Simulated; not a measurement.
TlSbTe2, ordered on the rocksalt lattice (R-3m) with 4 atoms a cell, relaxed with r2SCAN, was run under altered settings. All numbers are computed, without spin polarisation but where a row says otherwise.

```yaml
crystal:
  lattice:
    - [2.23507, 1.29042, 7.90527]
    - [-2.23507, 1.29042, 7.90527]
    - [0.00000, -2.58084, 7.90527]
  atoms:
    - { symbol: Tl, position: [0.00000, 0.00000, 0.00000] }
    - { symbol: Sb, position: [0.50000, 0.50000, 0.50000] }
    - { symbol: Te, position: [0.23921, 0.23921, 0.23921] }
    - { symbol: Te, position: [0.76079, 0.76079, 0.76079] }
```

The base run's other keys:
```yaml
kpoints:
  mp_grid: { grid: [4, 4, 4] }
hamiltonian:
  xc: hse06
  pseudopotentials: { paw: { folder: soft_1 } }
scf:
  occupations: { method: fixed }
  n_extra_bands: 5
```

It takes 21 iterations with 2691 plane waves at 420 eV and 13 k points, and leaves a mean stress of -0.66 GPa. The gap over this mesh is 0.409 eV. It ran on 4 threads of Arm Neoverse N1 (shared host).

Outcomes, with energy and stress as changes against the base:
```tsv
setting	outcome	ΔF (meV/atom)	Δ mean stress (GPa)	gap on the mesh (eV)	iterations	wall time
PBE hybrid, exx coeff 0.35, omega 0.2078 1/Å	converged	–	-0.4	0.530	23	82 s
PBE hybrid, exx coeff 0.2, omega 0.1 1/Å	converged	–	+0.1	0.478	19	70 s
hamiltonian.dispersion: d3bj	converged	-531	-2.4	0.409	21	75 s
```
A dash marks a value that wasn't obtained or can't be compared. Stress is positive in compression. The base took 85 s.

- PBE hybrid, exx coeff 0.35, omega 0.2078 1/Å. That is 35 % exact exchange, screened with ω = 0.2078 1/Å, against HSE06's 25 % screened at 0.208 1/Å. The mean stress moves by -0.4 GPa and the gap on the mesh by +0.121 eV (to 0.530). Totals of different functionals aren't comparable.
- PBE hybrid, exx coeff 0.2, omega 0.1 1/Å. That is 20 % exact exchange, screened with ω = 0.1 1/Å, against HSE06's 25 % screened at 0.208 1/Å. The mean stress moves by +0.1 GPa and the gap on the mesh by +0.070 eV (to 0.478). Totals of different functionals aren't comparable. The program warns that on this mesh the truncation of the exchange isn't bounded, so part of the change can be an error of the mesh.
- hamiltonian.dispersion: d3bj. The free energy moves by -531 meV an atom, the mean stress by -2.4 GPa and the gap on the mesh by 0.000 eV (to 0.409). A pairwise correction adds to energy, forces and stress and leaves the bands alone.

Spin-orbit coupling is left out; in compounds of Pb, Bi, Tl or Hg it can lower a gap by up to about 1 eV, split its edges or invert the bands.

The program warns that its thresholds are loose for a hybrid's stress.

The PAW potentials are those of the set soft_1; totals can't be set beside those of other sets.
